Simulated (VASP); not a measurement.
# LuH3 (Pm-3m) in VASP: a series of runs

One crystal, LuH3, is run at these levels: PBE; tasks: single point, relaxation of cell and atoms.

Program: VASP 6.6.1. These are calculated values, not measurements. Logs are shortened: lines on timing, memory, paths and dates and some standing lists are left out, and cuts for length are marked.

### 1 The undisturbed crystal

It takes space group Pm-3m (No. 221, cubic). Conventional cell: a = 3.220 Å, b = 3.220 Å, c = 3.220 Å, α = 90.00°, β = 90.00°, γ = 90.00°. Lu (site symmetry m-3m) has 12 H at 2.28 Å as nearest neighbours. H (site symmetry 4/mmm) is surrounded by 4 Lu at 2.28 Å and 8 H at 2.28 Å.

The cell was built by a generator and needn't be a form met in nature.

### 2 Single point, PBE (species swapped into the SnPd3 type (P4/mmm, No. 123))

The input, INCAR:

```
PREC     = Accurate       # precision mode
ENCUT    = 520            # plane-wave cutoff, eV
EDIFF    = 1E-6           # SCF threshold, eV
ISMEAR   = 0              # smearing method
SIGMA    = 0.02           # smearing width, eV
LREAL    = False          # projectors in reciprocal space
LASPH    = True           # aspherical terms in the spheres
NELM     = 80             # most SCF steps
ALGO     = Normal         # electronic algorithm
ISIF     = 2              # what is computed and relaxed
LWAVE    = False          # write WAVECAR
LCHARG   = False          # write CHGCAR
GGA      = PE             # functional
NBANDS   = 22             # bands
```

The input, KPOINTS:

```
regular mesh
0
Gamma
  12 12 12
```

The input, POSCAR:

```
LuH3
1.0
    3.2202546048      0.0000000000      0.0000000000
    0.0000000000      3.2202546048      0.0000000000
    0.0000000000      0.0000000000      3.2202546048
Lu H
1 3
Direct
    0.0000000000      0.0000000000      0.0000000000
    0.0000000000      0.5000000000      0.5000000000
    0.5000000000      0.0000000000      0.5000000000
    0.5000000000      0.5000000000      0.0000000000
```

Potentials or basis: VASP PAW PBE potentials, release 64 (Lu, H).

Started as:

```console
> cat potpaw_PBE.64/Lu/POTCAR potpaw_PBE.64/H/POTCAR > POTCAR
> mpirun -np 1 vasp_std > vasp.out
```

OUTCAR:

```text
PREC = Accurate
   ENCUT = 520
   EDIFF = 1E-6
   ISMEAR = 0
   LREAL = False
   LASPH = True
   NELM = 80
   ISIF = 2
   GGA = PE

 ion  position               nearest neighbor table
   1  0.000  0.000  0.000-   2 2.28   3 2.28   4 2.28   2 2.28   3 2.28   2 2.28   4 2.28   2 2.28
                             3 2.28   4 2.28   3 2.28   4 2.28
   2  0.000  0.500  0.500-   1 2.28   1 2.28   1 2.28   1 2.28
   3  0.500  0.000  0.500-   1 2.28   1 2.28   1 2.28   1 2.28
   4  0.500  0.500  0.000-   1 2.28   1 2.28   1 2.28   1 2.28

  LATTYP: Found a simple cubic cell.
 ALAT       =     3.2202546048

  Lattice vectors:

 A1 = (   3.2202546048,   0.0000000000,   0.0000000000)
 A2 = (   0.0000000000,   3.2202546048,   0.0000000000)
 A3 = (   0.0000000000,   0.0000000000,   3.2202546048)

Analysis of symmetry for initial positions (statically):
=====================================================================
 Subroutine PRICEL returns:
 Original cell was already a primitive cell.

 Routine SETGRP: Setting up the symmetry group for a
 simple cubic supercell.

 Subroutine GETGRP returns: Found 48 space group operations
 (whereof 48 operations were pure point group operations)
 out of a pool of 48 trial point group operations.

The static configuration has the point symmetry O_h .

Analysis of symmetry for dynamics (positions and initial velocities):
=====================================================================
 Subroutine PRICEL returns:
 Original cell was already a primitive cell.

 Routine SETGRP: Setting up the symmetry group for a
 simple cubic supercell.

 Subroutine GETGRP returns: Found 48 space group operations
 (whereof 48 operations were pure point group operations)
 out of a pool of 48 trial point group operations.

The dynamic configuration has the point symmetry O_h .

 Subroutine INISYM returns: Found 48 space group operations
 (whereof 48 operations are pure point group operations),
 and found     1 'primitive' translations

----------------------------------------------------------------------------------------

                                     Primitive cell

  volume of cell :      33.3942

  direct lattice vectors                    reciprocal lattice vectors
     3.220254605  0.000000000  0.000000000     0.310534452  0.000000000  0.000000000
     0.000000000  3.220254605  0.000000000     0.000000000  0.310534452  0.000000000
     0.000000000  0.000000000  3.220254605     0.000000000  0.000000000  0.310534452

  length of vectors
     3.220254605  3.220254605  3.220254605     0.310534452  0.310534452  0.310534452

  position of ions in fractional coordinates (direct lattice)
     0.000000000  0.000000000  0.000000000
     0.000000000  0.500000000  0.500000000
     0.500000000  0.000000000  0.500000000
     0.500000000  0.500000000  0.000000000

  ion indices of the primitive-cell ions
   primitive index   ion index
                 1           1
                 2           2
                 3           3
                 4           4

----------------------------------------------------------------------------------------

 KPOINTS: regular mesh

Automatic generation of k-mesh.
 Grid dimensions read from file:
 generate k-points for:   12   12   12

 Generating k-lattice:

  Cartesian coordinates                     Fractional coordinates (reciprocal lattice)
     0.025877871  0.000000000  0.000000000     0.083333333  0.000000000  0.000000000
     0.000000000  0.025877871  0.000000000     0.000000000  0.083333333  0.000000000
     0.000000000  0.000000000  0.025877871     0.000000000  0.000000000  0.083333333

  Length of vectors
     0.025877871  0.025877871  0.025877871

  Shift w.r.t. Gamma in fractional coordinates (k-lattice)
     0.000000000  0.000000000  0.000000000

 Subroutine IBZKPT returns following result:
 ===========================================

 Found     84 irreducible k-points:

 Following reciprocal coordinates:
            Coordinates               Weight
  0.000000  0.000000  0.000000      1.000000
  0.083333  0.000000  0.000000      6.000000
  0.166667  0.000000  0.000000      6.000000
  0.250000  0.000000  0.000000      6.000000
  0.333333  0.000000  0.000000      6.000000
  0.416667  0.000000  0.000000      6.000000
[... 16 lines left out ...]
  0.333333  0.333333  0.000000     12.000000
  0.416667  0.333333  0.000000     24.000000
 [... further k-points ...]
   k-points           NKPTS =     84   k-points in BZ     NKDIM =     84   number of bands    NBANDS=     22
   number of dos      NEDOS =    301   number of ions     NIONS =      4
   total plane-waves  NPLWV =  13824
   dimension x,y,z NGX =    24 NGY =   24 NGZ =   24
   dimension x,y,z NGXF=    48 NGYF=   48 NGZF=   48
   ions per type =               1   3
   NGX,Y,Z   is equivalent  to a cutoff of  12.39, 12.39, 12.39 a.u.
   NGXF,Y,Z  is equivalent  to a cutoff of  24.78, 24.78, 24.78 a.u.
 SYSTEM =  unknown system
   PREC   = accura    normal or accurate (medium, high low for compatibility)
   ISTART =      0    job   : 0-new  1-cont  2-samecut
   ICHARG =      2    charge: 1-file 2-atom 10-const
   ISPIN  =      1    spin polarized calculation?
   LNONCOLLINEAR =      F non collinear calculations
   LSORBIT =      F    spin-orbit coupling
   LASPH  =      T    aspherical Exc in radial PAW
   ENCUT  =  520.0 eV  38.22 Ry    6.18 a.u.   5.99  5.99  5.99*2*pi/ulx,y,z
   NELM   =     80;   NELMIN=  2; NELMDL= -5     # of ELM steps
   EDIFF  = 0.1E-05   stopping-criterion for ELM
   LREAL  =      F    real-space projection
   EDIFFG = 0.1E-04   stopping-criterion for IOM
   NSW    =      0    number of steps for IOM
   IBRION =     -1    ionic relax: 0-MD 1-quasi-New 2-CG
   NFREE  =      0    steps in history (QN), initial steepest desc. (CG)
   ISIF   =      2    stress and relaxation
   ISYM   =      2    0-nonsym 1-usesym 2-fastsym
   POTIM  = 0.5000    time-step for ionic-motion
   TEBEG  =    0.0;   TEEND  =   0.0 temperature during run
   PSTRESS=    0.0 pullay stress
   NELECT =      28.0000    total number of electrons
   NUPDOWN=      -1.0000    fix difference up-down
   EMIN   =  10.00;   EMAX   =-10.00  energy-range for DOS
   EFERMI =   0.00;   METHOD = LEGACY
   ISMEAR =     0;   SIGMA  =   0.02  broadening in eV -4-tet -1-fermi 0-gaus
   EFERMI_NEDOS =   21; number of points for ismear=-14 and -15
   IALGO  =     38    algorithm
   IMIX   =      4    mixing-type and parameters
     AMIX     =   0.40;   BMIX     =  1.00
     AMIX_MAG =   1.60;   BMIX_MAG =  1.00
  volume/ion in A,a.u.               =       8.35        56.34
  Fermi-wavevector in a.u.,A,eV,Ry     =   1.543727  2.917222 32.423969  2.383094
  Thomas-Fermi vector in A             =   2.649349
   LORBIT       =      0    0 simple, 1 ext, 2 COOP (PROOUT), +10 PAW based schemes
   GGA     = PE    functional components
   LHFCALC =     F    Hartree Fock is set to
   AEXX    =    0.0000 exact exchange contribution
   IVDW    =     0    specifies the selected vdW correction
   LEPSILON=     F    determine dielectric tensor
   LRPA    =     F    only Hartree local field effects (RPA)
 non-spin polarized calculation
 Gauss-broadening in eV      SIGMA  =   0.02
  energy-cutoff  :      520.00
  volume of cell :       33.39
 maximum number of plane-waves:       922
 NGX is ok and might be reduce to    24
   NGX = 11   NGY = 11   NGZ = 11

 number of electron      28.0000014 magnetization

 Free energy of the ion-electron system (eV)
  ---------------------------------------------------
  ext. energy  EPLUGINS =         0.00000000
  ---------------------------------------------------
  free energy    TOTEN  =       -16.10938553 eV

  energy without entropy =      -16.10930717  energy(sigma->0) =      -16.10934635

 E-fermi :   2.2648     XC(G=0): -11.2452

 val. band max:        2.1336685402   @ k =   0.5000   0.0833   0.0833
 cond. band min:       2.2648073610   @ k =   0.5000   0.4167   0.0000
 fundamental gap:      0.1311388208
 Fermi energy:         2.2648073609

 k-point     1 :       0.0000    0.0000    0.0000
  band No.  band energies     occupation
      1     -53.6932      2.00000
      2     -24.1527      2.00000
      3     -24.1527      2.00000
      4     -24.1527      2.00000
      5      -7.1680      2.00000
      6      -2.4466      2.00000
[... 14 lines left out ...]
     21      11.1354      0.00000
     22      11.1354      0.00000

 k-point     2 :       0.0833    0.0000    0.0000
  band No.  band energies     occupation
      1     -53.6914      2.00000
      2     -24.1939      2.00000
      3     -24.1494      2.00000
      4     -24.1494      2.00000
      5      -7.0357      2.00000
      6      -2.4607      2.00000
[... 14 lines left out ...]
     21      11.6530      0.00000
     22      11.6530      0.00000

 k-point     3 :       0.1667    0.0000    0.0000
  band No.  band energies     occupation
      1     -53.6865      2.00000
      2     -24.3047      2.00000
      3     -24.1402      2.00000
      4     -24.1402      2.00000
      5      -6.6528      2.00000
      6      -2.4947      2.00000
[... 14 lines left out ...]
     21      12.6363      0.00000
     22      12.6363      0.00000

 k-point     4 :       0.2500    0.0000    0.0000
  band No.  band energies     occupation
      1     -53.6799      2.00000
      2     -24.4522      2.00000
      3     -24.1276      2.00000
      4     -24.1276      2.00000
      5      -6.0566      2.00000
      6      -2.5334      2.00000
[... 14 lines left out ...]
     21      13.6444      0.00000
     22      13.6444      0.00000

 k-point     5 :       0.3333    0.0000    0.0000
  band No.  band energies     occupation
      1     -53.6733      2.00000
      2     -24.5955      2.00000
      3     -24.1149      2.00000
      4     -24.1149      2.00000
      5      -5.2951      2.00000
      6      -2.5656      2.00000
[... 14 lines left out ...]
     21      14.5467      0.00000
     22      14.5467      0.00000

 k-point     6 :       0.4167    0.0000    0.0000
  band No.  band energies     occupation
      1     -53.6684      2.00000
      2     -24.6979      2.00000
      3     -24.1056      2.00000
      4     -24.1056      2.00000
      5      -4.4241      2.00000
      6      -2.6248      2.00000
[... 14 lines left out ...]
     21      15.2375      0.00000
     22      15.2375      0.00000

 k-point     7 :       0.5000    0.0000    0.0000
  band No.  band energies     occupation
      1     -53.6666      2.00000
      2     -24.7349      2.00000
      3     -24.1022      2.00000
      4     -24.1022      2.00000
      5      -3.6766      2.00000
      6      -3.2359      2.00000
[... 324 lines left out ...]
      6      -2.5695      2.00000
[... 14 lines left out ...]
     21      15.5785      0.00000
     22      16.2838      0.00000

 k-point    21 :       0.4167    0.2500    0.0000
  band No.  band energies     occupation
      1     -53.6555      2.00000
      2     -24.6522      2.00000
      3     -24.3826      2.00000
      4     -24.0817      2.00000
      5      -3.7129      2.00000
      6      -2.5998      2.00000
[... 14 lines left out ...]
     21      14.6874      0.00000
     22      17.1797      0.00000

 k-point    22 :       0.5000    0.2500    0.0000
  band No.  band energies     occupation
      1     -53.6538      2.00000
      2     -24.6877      2.00000
      3     -24.3778      2.00000
      4     -24.0783      2.00000
      5      -3.1868      2.00000
      6      -2.7485      2.00000
[... 14 lines left out ...]
     21      14.2057      0.00000
     22      17.6138      0.00000

 k-point    23 :       0.3333    0.3333    0.0000
  band No.  band energies     occupation
      1     -53.6538      2.00000
      2     -24.5420      2.00000
      3     -24.5217      2.00000
      4     -24.0785      2.00000
      5      -3.9072      2.00000
      6      -2.5855      2.00000
[... 14 lines left out ...]
     21      14.9591      0.00000
     22      15.6366      0.00000

 k-point    24 :       0.4167    0.3333    0.0000
  band No.  band energies     occupation
      1     -53.6491      2.00000
      2     -24.6291      2.00000
      3     -24.5159      2.00000
      4     -24.0696      2.00000
      5      -3.4168      2.00000
      6      -2.6025      2.00000
[... 14 lines left out ...]
     21      14.0941      0.00000
     22      15.8362      0.00000

 [... further k-points ...]

------------------------ aborting loop because EDIFF is reached ----------------------------------------

  FORCE on cell =-STRESS in cart. coord.  units (eV):
  Direction    XX          YY          ZZ          XY          YZ          ZX
  --------------------------------------------------------------------------------------
  -------------------------------------------------------------------------------------
  Total        0.0604288      0.0604288      0.0604288      0.0000000      0.0000000      0.0000000
  in kB        2.8992367      2.8992367      2.8992367      0.0000000      0.0000000      0.0000000
  external PRESSURE =       2.8992367 kB  Pullay stress =       0.0000000 kB

 VOLUME and BASIS-vectors are now :
 -----------------------------------------------------------------------------
  energy-cutoff  :      520.00
  volume of cell :       33.39
      direct lattice vectors                 reciprocal lattice vectors
     3.220254605  0.000000000  0.000000000     0.310534452  0.000000000  0.000000000
     0.000000000  3.220254605  0.000000000     0.000000000  0.310534452  0.000000000
     0.000000000  0.000000000  3.220254605     0.000000000  0.000000000  0.310534452

 POSITION                                       TOTAL-FORCE (eV/Angst)
 -----------------------------------------------------------------------------------
      0.00000      0.00000      0.00000         0.000000      0.000000      0.000000
      0.00000      1.61013      1.61013         0.000000      0.000000      0.000000
      1.61013      0.00000      1.61013         0.000000      0.000000      0.000000
      1.61013      1.61013      0.00000         0.000000      0.000000      0.000000
 -----------------------------------------------------------------------------------
    total drift:                               -0.000000      0.000000      0.000000

  FREE ENERGIE OF THE ION-ELECTRON SYSTEM (eV)
  ---------------------------------------------------
  free  energy   TOTEN  =       -16.1093855260 eV

  energy  without entropy=      -16.1093071663  energy(sigma->0) =      -16.10934635
```

Wall time 28 s (1 thread of Intel Xeon Platinum 8488C (Sapphire Rapids), shared host); peak memory 0.19 GiB.

Results:

```yaml
Free_energy: -16.1094 eV
Pressure: 0.3 GPa
Band_gap_on_the_k_mesh: none (metal or under the smearing width)
```

Spin-orbit coupling is left out, which matters for the levels of Lu.

### 3 Relaxation of cell and atoms, PBE (species swapped into the SnPd3 type (P4/mmm, No. 123))

The input, INCAR:

```
ALGO = Normal
EDIFF = 1E-6
EDIFFG = -0.01
ENCUT = 600
GGA = PE
IBRION = 2
ISIF = 3
ISMEAR = 0
LASPH = True
LCHARG = False
LREAL = False
LWAVE = False
NELM = 60
NSW = 100
PREC = Accurate
SIGMA = 0.02
```

The input, KPOINTS:

```
k-points
0
Gamma
  12 12 12
```

POSCAR is that of step 2.

Potentials or basis: VASP PAW PBE potentials, release 64 (Lu, H).

Started as:

```console
> cat potpaw_PBE.64/Lu/POTCAR potpaw_PBE.64/H/POTCAR > POTCAR
> mpirun -np 1 vasp_std > vasp.out
```

Wall time 70 s (1 thread of Intel Xeon Platinum 8488C (Sapphire Rapids), shared host); peak memory 0.22 GiB.

It converged, with:

```yaml
Free_energy: -16.1108 eV
Relaxed_volume: 8.37 Å³/atom
Relaxed_cell: a = 3.224 Å, b = 3.224 Å, c = 3.224 Å, α = 90.00°, β = 90.00°, γ = 90.00°
Space_group_after_relaxing_to_0.05_Å: Pm-3m (No. 221)
Energy_gained_by_relaxing: 0.0 meV/atom
Ionic_steps: 2
Pressure_after_relaxing: 0.0 GPa
Band_gap_on_the_k_mesh: none (metal or under the smearing width)
```

The path:
```tsv
step	energy change (eV)	largest force (eV/Å)	pressure (GPa)	volume (Å³)
1	0.0000	0.0000	0.41	33.39
2	-0.0001	0.0000	0.05	33.50
```

Final structure:
```xyz
4
Lattice="3.2236 0.0000 0.0000 0.0000 3.2236 0.0000 0.0000 0.0000 3.2236" Properties=species:S:1:pos:R:3 pbc="T T T"
Lu    0.0000    0.0000    0.0000
H     0.0000    1.6118    1.6118
H     1.6118    0.0000    1.6118
H     1.6118    1.6118    0.0000
```

Levels at points of the mesh, in eV from the Fermi level:
```tsv
k point	band 11	band 12	band 13	band 14	band 15	band 16	band 17	band 18
(0.00, 0.00, 0.00)	-4.68	-4.65	-2.69	-2.69	6.35	6.35	6.35	6.99
(0.50, 0.00, 0.00)	-4.66	-4.63	-4.63	0.55	0.89	3.02	3.02	6.68
(0.50, 0.50, 0.00)	-4.64	-4.62	-2.57	-2.57	-0.42	3.77	3.77	8.14
(0.50, 0.50, 0.50)	-4.65	-4.51	-4.51	-4.51	4.71	6.43	6.43	6.43
```
